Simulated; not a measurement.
input.yaml

```yaml
crystal:
  lattice:
    - [2.2656737711, 0.0, 0.0]
    - [-1.1328368856, 1.9621310424, 0.0]
    - [0.0, 0.0, 3.5587036795]
  atoms:
    - { symbol: Be, position: [0.3333333333, 0.6666666667, 0.25] }
    - { symbol: Be, position: [0.6666666667, 0.3333333333, 0.75] }
hamiltonian:
  xc: pbe0
  pseudopotentials:
    kind: paw
    paw:
      Be: "pseudopotentials/Be.paw"
basis:
  ecutwfc: 420
  fft_grid_basis: typed
kpoints:
  mp_grid: { grid: [8, 8, 5], shift: [0, 0, 0] }
magnetization:
  spin_polarized: false
scf:
  occupations: { method: fermi_dirac, width: 0.1 }
```

and its output:

```
Engine: dft, x86_64-unknown-linux-gnu
Pseudopotentials: kind: paw
Pseudopotential: Be, paw, valence charge 2, recommended cutoff 420 eV (normal) 
Functional definition: PBE0
  parameter a = 0.25
  parameter kappa = 0.804
  parameter beta = 0.06672455060314922
  exchange = (1 - a)*pbe_x(kappa = kappa, mu = beta*pi^2/3) + a*exact_x
  correlation = pbe_c(beta = beta)
Crystal: 2 atoms, lattice volume = 15.820 Å³
Basis set: ecut = 420 eV, 311 PW (Γ)
Bands: 6, of which v1, the nominal top of the filled ones, is band 2 counted from 1 (1 counted from 0)
Symmetry: 24 space group operations
Space group: P63/mmc (ITA 194), of the structure as read, at distance tolerance 2.5e-5 Å
k-points: 30 of 320
Non-local potential: Be, projectors of the file, l = 0: 2, l = 1: 2, l = 2: 1
PAW form: soft (Blöchl's): semilocal exchange-correlation on the pseudo side does not see the compensation charge
PAW frozen core: Be, regenerated for the run's functional, and the local potential with it (the file was generated under x = pbe(κ = 0.804, μ = 0.2195149727645171), c = pbe(β = 0.06672455060314922))
PAW one-centre angular grid: Be, 110 points (default); XC on 64 Gauss nodes
Initial density: superposition of atomic densities (neutral atoms: chi_scale 0, normalization atom), corrected by the library's trained network
Initial wavefunctions: pseudopotential atomic-orbital guess
Functional: x = pbe(κ = 0.804, μ = 0.2195149727645171), c = pbe(β = 0.06672455060314922), warm-up for x = 0.75 pbe(κ = 0.804, μ = 0.2195149727645171) + 0.25 exact, c = pbe(β = 0.06672455060314922)
SCF iter   1: F=—  HF=-185.513387 eV  |F-HF|=—  |Δ(HF+E_count)|=         —  Δρ=2.68e-3  dr2=7.92e-4  ethr=1.77e-3  ⟨swp⟩=6.4  Hψ=854  notcnv=0
SCF iter   2: F=—  HF=-185.513329 eV  |F-HF|=—  |Δ(HF+E_count)|=   5.83e-5  Δρ=1.30e-3  dr2=1.84e-4  ethr=1.98e-5  ⟨swp⟩=2.0  Hψ=258  notcnv=0  defer=1
iter 3 solved again at ethr=3.53e-10 eV; its pass at ethr=4.60e-6 eV (dr2=1.41e-8 eV) is discarded
SCF iter   3: F=—  HF=-185.513293 eV  |F-HF|=—  |Δ(HF+E_count)|=   3.62e-5  Δρ=1.57e-5  dr2=1.40e-8  ethr=3.53e-10  ⟨swp⟩=3.8  Hψ=602  notcnv=2
SCF iter   4: F=-185.513293 eV  HF=-185.513293 eV  |F-HF|=2.42e-10  |Δ(HF+E_count)|=   4.59e-9  Δρ=2.58e-6  dr2=3.42e-10  ethr=3.49e-10  ⟨swp⟩=2.1  Hψ=261  notcnv=0  defer=4
SCF 1 converged in 4 iterations: F = -185.513293 eV  dr2 = 3.42e-10
Initial density: handed on by an earlier stage of this run
Initial wavefunctions: those handed on with the density
Functional: x = 0.75 pbe(κ = 0.804, μ = 0.2195149727645171) + 0.25 exact, c = pbe(β = 0.06672455060314922)
Frozen-core exchange: fock
iter 1 solved again at ethr=1.23e-5 eV; its pass at ethr=1.00e-1 eV (dr2=4.92e-4 eV) is discarded
SCF iter   1: F=—  HF=-185.799188 eV  |F-HF|=—  |Δ(HF+E_count)|=         —  Δρ=2.16e-3  dr2=6.17e-4  ethr=1.23e-5  ⟨swp⟩=4.8  Hψ=952  notcnv=0
SCF iter   2: F=—  HF=-185.799627 eV  |F-HF|=—  |Δ(HF+E_count)|=   4.38e-4  Δρ=1.21e-3  dr2=2.05e-4  ethr=1.23e-5  ⟨swp⟩=2.1  Hψ=251  notcnv=0  defer=2
SCF iter   3: F=—  HF=-185.799694 eV  |F-HF|=—  |Δ(HF+E_count)|=   6.76e-5  Δρ=1.92e-4  dr2=5.45e-5  ethr=3.94e-6  ⟨swp⟩=2.1  Hψ=250  notcnv=0  defer=2
SCF iter   4: F=—  HF=-185.799792 eV  |F-HF|=—  |Δ(HF+E_count)|=   9.82e-5  Δρ=1.43e-4  dr2=5.68e-5  ethr=1.01e-7  ⟨swp⟩=2.7  Hψ=278  notcnv=0  defer=4
SCF iter   5: F=-185.800028 eV  HF=-185.800029 eV  |F-HF|=1.49e-6  |Δ(HF+E_count)|=   2.37e-4  Δρ=1.74e-4  dr2=5.14e-5  ethr=5.57e-8  ⟨swp⟩=2.5  Hψ=281  notcnv=0  defer=5
SCF iter   6: F=-185.800089 eV  HF=-185.800089 eV  |F-HF|=7.43e-7  |Δ(HF+E_count)|=   6.02e-5  Δρ=1.24e-4  dr2=4.17e-5  ethr=5.57e-8  ⟨swp⟩=2.2  Hψ=256  notcnv=0  defer=3
SCF iter   7: F=-185.800212 eV  HF=-185.800213 eV  |F-HF|=4.04e-7  |Δ(HF+E_count)|=   1.24e-4  Δρ=9.05e-5  dr2=1.68e-5  ethr=4.10e-8  ⟨swp⟩=2.1  Hψ=275  notcnv=0  defer=4
SCF iter   8: F=-185.800246 eV  HF=-185.800246 eV  |F-HF|=2.38e-7  |Δ(HF+E_count)|=   3.29e-5  Δρ=6.96e-5  dr2=8.92e-6  ethr=2.20e-8  ⟨swp⟩=3.1  Hψ=380  notcnv=0  defer=4
SCF iter   9: F=-185.800269 eV  HF=-185.800269 eV  |F-HF|=1.71e-8  |Δ(HF+E_count)|=   2.30e-5  Δρ=1.87e-5  dr2=5.88e-7  ethr=1.30e-8  ⟨swp⟩=2.2  Hψ=279  notcnv=0  defer=4
SCF 2 stopped early in 9 iterations: F = -185.800269 eV  dr2 = 5.88e-7
hybrid outer 1: dexx = +5.794e-3 eV, tail = 4.30e-6 eV
Frozen-core exchange: fock
SCF iter   1: F=—  HF=-185.800284 eV  |F-HF|=—  |Δ(HF+E_count)|=         —  Δρ=1.13e-5  dr2=1.65e-7  ethr=2.13e-7  ⟨swp⟩=4.7  Hψ=473  notcnv=0
SCF iter   2: F=-185.800284 eV  HF=-185.800284 eV  |F-HF|=7.63e-10  |Δ(HF+E_count)|=   4.14e-7  Δρ=5.99e-6  dr2=5.66e-8  ethr=2.12e-10  ⟨swp⟩=3.3  Hψ=326  notcnv=0  defer=7
SCF 3 converged in 2 iterations: F = -185.800284 eV  dr2 = 5.66e-8
hybrid outer 2: dexx = +6.539e-7 eV, tail = 2.87e-7 eV, Δε = 6.59e-3 eV (about 5.86e-3 eV left of the loop's levels)
at 1 of the mixer's solves, all of them in the SCFs whose states led to this one, it left a direction of its history that read negative out of its fit and stepped the other way along it
hybrid SCF converged: 2 outer / 11 inner (+4 warm-up), last move |dexx| = 6.54e-7 eV, tail = 2.87e-7 eV
Stability not checked: this state was not tested for a lower state beside it, because the functional holds exact exchange (a hybrid, or Hartree-Fock), whose exchange loop this test does not read (fock_operator; see scf.lower_state_search)
Free energy (F): -185.800284 eV
Frozen-core exchange: fock
Harris-Foulkes:  -185.800284 eV  (|F-HF|=7.63e-10)
Internal energy: -185.795424 eV  (E = F + TS)
E sigma→0 (E₀):  -185.797854 eV
Entropy (-TS):   -0.004860 eV (-2.430 meV/atom)
Fermi energy:    8.976010 eV
--- Per-component energies (eV) ---
  E_band       = 7.646158
  E_kinetic    = 41.994025
  E_local      = 5.983539  (includes V_loc(G=0)·N_el)
  E_nonlocal   = 8.603756
  E_hartree    = 0.092836
  E_xc         = -31.072476
  E_vxc        = -32.776993  (∫ρ·V_xc dr)
  E_exx        = -6.817079  (= α·E_x^exact, valence–valence)
  E_paw        = -121.090391  (= ΣΔE_a)
  E_vpaw       = -2.709667  (= ΣTr[D̂ρ^β])
  E_aug_tail   = -0.000001  (compensation charges beyond the density's cutoff)
  E_ewald      = -83.472388
  E_core_change = -0.017244  (= ΣΔE_core)
  E_smearing   = -0.004860  (= −TS)
  E_closure    = -0.000000  (closes the sum)
  Σ components = -185.800284   (vs F -185.800284, Δ=2.84e-14)
--- Band table (eV; the first three rows and the last of 30) ---
  k-point 0: bands = ["-5.3307", "2.5986", "9.9184", "25.8155"]
  k-point 1: bands = ["-4.9374", "0.7974", "12.5372", "26.1391"]
  k-point 2: bands = ["-3.7535", "-1.7910", "17.5061", "23.1605"]
  k-point 29: bands = ["5.2218", "5.6534", "9.2580", "10.5897"]
  guard bands above this table: 2 of the run's 6 bands. The solve was not asked for them (output.publish_guard_bands: true or output.eigenvalues: true publishes all)
```

Timing: the run behind this (2 atoms in its input) took 1.9 s (wall time) on 4 threads (processor not recorded). The program was a development build.
